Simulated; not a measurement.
Structure: AlB3P4 as one 8-atom ordering (I-42m) on the zincblende lattice, at its r2SCAN minimum. Space group I-42m (No. 121), tetragonal; conventional cell a = 4.797 Å, c = 9.541 Å, 13.72 Å³ an atom. B is surrounded by 4 P at 2.03 Å; P is surrounded by 3 B at 1.98–2.03 Å and 1 Al at 2.27 Å; B is surrounded by 4 P at 1.98 Å; Al is surrounded by 4 P at 2.27 Å.

```xyz
8
Lattice="-2.3984 2.3984 4.7704 2.3984 -2.3984 4.7704 2.3984 2.3984 -4.7704" Properties=species:S:1:pos:R:3 pbc="T T T"
B     0.0000    2.3984    2.3852
P     1.0721   -1.0721    3.4902
B     0.0000    0.0000    4.7704
P     1.0721    1.0721    6.0505
B     2.3984    0.0000    2.3852
P    -1.0721    1.0721    3.4902
Al    0.0000    0.0000    0.0000
P     1.3263    1.3263    1.2801
```

4 runs of a plane-wave code on this cell differ in the functional (and in the settings that go with it). Levels are in eV from each run's valence top; v1 is the last filled band, c1 the first empty one.

Run A, mean stress +1.1 GPa (compression positive):
```tsv
point	v2	v1	c1	c2
Γ	0.00	0.00	0.95	1.15
X	-0.94	-0.91	2.36	3.02
P	-1.00	-1.00	2.95	2.95
N	-1.88	-1.57	3.00	3.15
```

Run B, mean stress -1.2 GPa (compression positive):
```tsv
point	v2	v1	c1	c2
Γ	0.00	0.00	1.65	1.87
X	-1.05	-1.02	3.22	3.94
P	-1.11	-1.11	3.87	3.87
N	-2.01	-1.70	3.88	3.97
```

Run C, mean stress 0.0 GPa (compression positive):
```tsv
point	v2	v1	c1	c2
Γ	0.00	0.00	1.18	1.35
X	-1.01	-0.99	2.63	3.31
P	-1.07	-1.07	3.24	3.24
N	-1.96	-1.66	3.28	3.42
```

Run D, mean stress -1.3 GPa (compression positive):
```tsv
point	v2	v1	c1	c2
Γ	0.00	0.00	2.33	2.56
X	-1.07	-1.04	3.91	4.64
P	-1.14	-1.14	4.57	4.57
N	-2.04	-1.73	4.58	4.67
```

**Question.** Match the runs to PBE, r2SCAN, HSE06, PBE0.

**Answer.** A is PBE, B is HSE06, C is r2SCAN, D is PBE0. In order of the gap: PBE 0.93, r2SCAN 1.14, HSE06 1.63, PBE0 2.31 eV. The stress vanishes for r2SCAN, which relaxed the cell.

No spin polarisation and no zero-point or thermal motion; the cell was built from a prototype and may be hypothetical.

The program warns that its thresholds are loose for a hybrid's stress.

The meshes of the hybrids are coarse, so their gaps aren't converged to the digits shown.

Wall times with 8 atoms in the input: PBE band structure, 8.2 s; r2SCAN single point, 11 s; r2SCAN relaxation, 32 s; PBE relaxation, 40 s; HSE06 single point, 66 s; PBE0 single point, 66 s. They ran on 4 threads of Arm Neoverse V2. Launch command: `dft run input.yaml --threads 4 --pin off --max-ram 6451MiB --backend cpu --events-out ev --progress --plain --runs-dir out`. The times give a sense of scale, and aren't a controlled comparison. The hosts were shared with other jobs. The program was a development build.
